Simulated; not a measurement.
The elements of this relaxed trial crystal are hidden behind letters.

```
lattice vectors (Å)
  -3.1544    3.1544    6.2626
   3.1544   -3.1544    6.2626
   3.1544    3.1544   -6.2626
fractional positions
X 0.2500 0.7500 0.5000
X 0.7500 0.2500 0.5000
X 0.5000 0.5000 0.0000
Z 0.0000 0.0000 0.0000
Q 0.6581 0.6581 0.5470
Q 0.1111 0.1111 0.4530
Q 0.3419 0.8889 0.0000
Q 0.8889 0.3419 0.0000
```

Computed with an electronic-structure code, DFT PBE, scalar-relativistic, plane waves, PAW. Cutoff 420 eV, Γ-centred 6×6×6 mesh (8-atom cell), Gaussian smearing of 0.02 eV, no spin polarisation.

- Space group: I-42m (No. 121)
- Conventional cell: a = 6.309 Å, c = 12.525 Å
- Volume per atom: 31.16 Å³
- Density: 3.95 g/cm³
- Formation energy: −0.724 eV/atom
- Gap on the 6×6×6 mesh of the 8-atom cell: 2.41 eV

Energies are uncorrected and count from the elements' standard states at the same level.

Problem. X is an s-block element of period 3, Z is an s-block element of period 2 and Q is a p-block element of period 5. Which elements are they?

Solution. X = Mg, Z = Be, Q = Te, so the formula is Mg3BeTe4. Density times volume gives a mean mass of 3.95 × 31.16/1.6605 = 74.1 u per atom, and this set has 74.0 u. Mg on a site of symmetry -4 is surrounded by 4 Te at 2.80 Å; Be is surrounded by 4 Te at 2.48 Å; Te has 1 Be at 2.48 Å and 3 Mg at 2.80–2.84 Å; 1 more site not described. Other sets within the hints have nearly the same mass, so mass alone doesn't settle it; this one was computed.

Spin–orbit coupling, which can matter for Te, is left out. Kohn–Sham gaps at this level usually fall short of measured ones. The missing spin–orbit coupling can work the other way here. A later test with randomly moved atoms came back to the same energy, though modes that don't fit the test's cell weren't probed.

Cost: of two of the runs behind this (PBE cell relaxation; inputs of 8 atoms), the shorter took 32 s of wall time and the longer 73 s, on one thread of Intel Xeon 6975P-C (Granite Rapids). Launch command: `dft run input.yaml --threads 1 --pin off --max-ram 2560MiB --backend cpu --events-out ev --progress --plain --runs-dir out`. The hosts were shared with other jobs. The program was a development build.
